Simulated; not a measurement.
The elements of this relaxed trial crystal are hidden behind letters.

```
lattice vectors (Å)
   3.3086    0.0000    0.0000
   0.0000    3.3086    0.0000
   0.0000    0.0000    2.9849
fractional positions
X 0.5000 0.5000 0.5000
Z 0.0000 0.0000 0.0000
```

Level of theory: DFT PBE, scalar-relativistic, plane waves, PAW. Plane waves to 420 eV, a 16×16×18 mesh through Γ for the 2-atom cell and 0.10 eV Gaussian smearing; no spin polarisation.

| Property | Result |
| --- | --- |
| Space group | P4/mmm (No. 123) |
| Conventional cell | a = 3.309 Å, c = 2.985 Å |
| Volume per atom | 16.34 Å³ |
| Density | 4.95 g/cm³ |
| Energy over the elements | +0.14 eV/atom |
| Gap on the 16×16×18 mesh of the 2-atom cell | 0 eV (a metal) |

Energies are uncorrected and count from the elements' standard states at the same level.

Task: X is a d-block element of period 4 and Z is a p-block element of period 3. Which elements are they?

Result: X = Zn, Z = S, so the formula is ZnS, here in the tetragonally distorted caesium chloride type. Density times volume gives a mean mass of 4.95 × 16.34/1.6605 = 48.7 u per atom, and this set has 48.7 u. Among the elements that the hints allow, noble gases aside, only these give it. Zn has 8 S at 2.78 Å, 2 Zn at 2.98 Å and 4 Zn at 3.31 Å; S has 8 Zn at 2.78 Å, 2 S at 2.98 Å and 4 S at 3.31 Å.

Symmetry constrained the relaxation, so the result can be a saddle point. Another cell of ZnS relaxed alike, in P6_422, lies 0.78 eV/atom lower, so this cell isn't the stable form at this level.

Wall times, where recorded: PBE single point (2 atoms), 1.1 s; PBE cell relaxation (4 runs, 2 to 6 atoms), 6.8 to 63 s each. They ran on one thread of Arm Neoverse V1 or Arm Neoverse V2. Launch command: `dft run input.yaml --threads 1 --pin off --max-ram 2560MiB --backend cpu --events-out ev --progress --plain --runs-dir out`. This isn't a like-for-like benchmark. The hosts were shared, and the program was a development build.
